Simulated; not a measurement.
Method: DFT PBE, scalar-relativistic, plane waves, PAW. Settings: cutoff 420 eV, Γ-centred meshes spaced at most about 0.3 Å⁻¹, and about 0.25 Å⁻¹ or finer for metals (2π included), Gaussian smearing. No spin polarisation.

These are static total energies at zero pressure.

Question: Order these relaxed structures of Ge2F by energy, lowest first, with the energy over the lowest of them.
1.

```
Ge F
1.0
    -1.45862    2.44212    3.64314
     1.45862   -2.44212    3.64314
     1.45862    2.44212   -3.64314
Ge F
2 1
Cartesian
  0.0000 0.0000 5.2194
  0.0000 0.0000 2.0668
  0.0000 0.0000 0.0000
```

2.

```
Ge F
1.0
     2.79222    0.00000    0.00000
     0.00000    2.79222    0.00000
     0.00000    0.00000   12.82971
Ge F
4 2
Cartesian
  0.0000 1.3961 1.9303
  0.0000 1.3961 8.3452
  1.3961 0.0000 4.4845
  1.3961 0.0000 10.8994
  0.0000 0.0000 0.0000
  1.3961 1.3961 6.4149
```

3.

```
Ge F
1.0
     4.36443    0.00000    0.00000
    -2.18222    3.77971    0.00000
     0.00000    0.00000    2.93074
Ge F
2 1
Direct
  0.33333 0.66667 0.50000
  0.66667 0.33333 0.50000
  0.00000 0.00000 0.00000
```

4.

```
Ge F
1.0
     4.79468    0.00000    0.00000
     0.00000    4.79468    0.00000
     0.00000    0.00000    5.11913
Ge F
4 2
Direct
  0.29784 0.29784 0.00000
  0.20216 0.79784 0.50000
  0.70216 0.70216 0.00000
  0.79784 0.20216 0.50000
  0.00000 0.00000 0.00000
  0.50000 0.50000 0.50000
```

Answer: 1 (0 meV/atom), 2 (99 meV/atom), 3 (215 meV/atom), 4 (462 meV/atom). Forms: cell 1 Immm; cell 2 P4_2/nmc; cell 3 P6/mmm; cell 4 P4_2/mnm. Counting F atoms around Ge (those within 1.25 times the shortest such distance or 1.15 times the sum of covalent radii; the shortest distance is added where it exceeds 1.18 times the sum of covalent radii): cell 1 has Ge 1; cell 2 has Ge 2 from 2.4 Å; cell 3 has Ge 6 from 2.9 Å; cell 4 has Ge 1. Cell 3 holds Ge–Ge nets (shortest 2.52 Å) (bonds between like non-metal atoms; other contacts aren't counted). All come from invented guesses.

No dispersion correction is applied, so the spacing and binding between layers, chains or molecules are poorly described (P4_2/nmc, P4_2/mnm), and this can change margins and order among such cells. In Immm, P6/mmm an odd number of electrons in the primitive cell allows no gap without spin; a larger cell or a magnetic state could open one. Cells relaxed within their symmetry can be saddle points. Some structure types and database cells were kept out of the candidates from the start, so a known form may be missing.
